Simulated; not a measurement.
An input and the part of its output that reports the observables at the nuclei.

The cell is a COD entry, relaxed with PBE at fixed cell and then changed (volume scaled by 1.02, ions relaxed).

```yaml
crystal:
  lattice:
    - [3.1264702139, 0.0, 0.0]
    - [-1.5632351069, 2.7076026294, 0.0]
    - [0.0, 0.0, 4.9791585706]
  atoms:
    - { symbol: Ta, position: [0.3333333333, 0.6666666667, 0.2535209471] }
    - { symbol: Ta, position: [0.6666666667, 0.3333333333, 0.7464790529] }
    - { symbol: C, position: [0.0, 0.0, 0.0] }
kpoints:
  mp_grid: { grid: [17, 17, 10] }
scf:
  occupations: { method: fermi_dirac, width: 0.05 }
hamiltonian:
  xc: pbe
  pseudopotentials: { kind: paw }
output:
  forces: true
  stress: true
  populations: true
  efg: { quadrupole_moments_barn: { Ta: 3.17 }, contact_densities: true }
relax:
  f_tol: 0.02
  max_steps: 60
```

```sh
dft run input.yaml --threads 1 --pin off --max-ram 3072MiB --backend cpu --events-out ev --progress --plain --runs-dir out
```

The run relaxes the ions first, and the block belongs to the relaxed positions.

Of the output, the block on the nuclei alone is shown; the set-up, the SCF iterations, energies, forces and stress are cut. One atom of each set with nearly equal values is shown.

```
--- PAW observables at the nuclei: V_zz in 10²¹ V/m², potentials from the cell's mean, atoms counted from 1 ---
  atom   1  Ta V_zz =    -8.176323   η = 0.0000   by run symmetry: allowed   C_q = -626.7173 MHz
            electrostatic potential = -14499.454342 V   contact ρ = 8154490.410674 e/Å³
  atom   3  C  V_zz =    +0.005557   η = 0.0000   by run symmetry: allowed
            electrostatic potential = -429.516314 V   contact ρ = 868.932977 e/Å³
```

The relaxation (3 steps) took 33 s of wall time (33 s of CPU time) and 0.63 GiB at its peak, on 1 thread of Intel Xeon Platinum 8259CL CPU @ 2.50GHz (Skylake/Cascade Lake) (x86_64; 16 cores open to the job, memory cap 3.0 GiB, no GPU), a shared host with a load of 0.7 a core.

With no gap above 0.1 eV, as in a metal, the gradients converge slowly in k; expect changes of a tenth or more on a denser mesh. Without spin–orbit coupling the gradients at and beside Ta can be off by some per cent, at some sites by more. With these PAW files V_zz is typically within 2 to 3 % of all-electron values, but misses above 10 % occur on Ta.
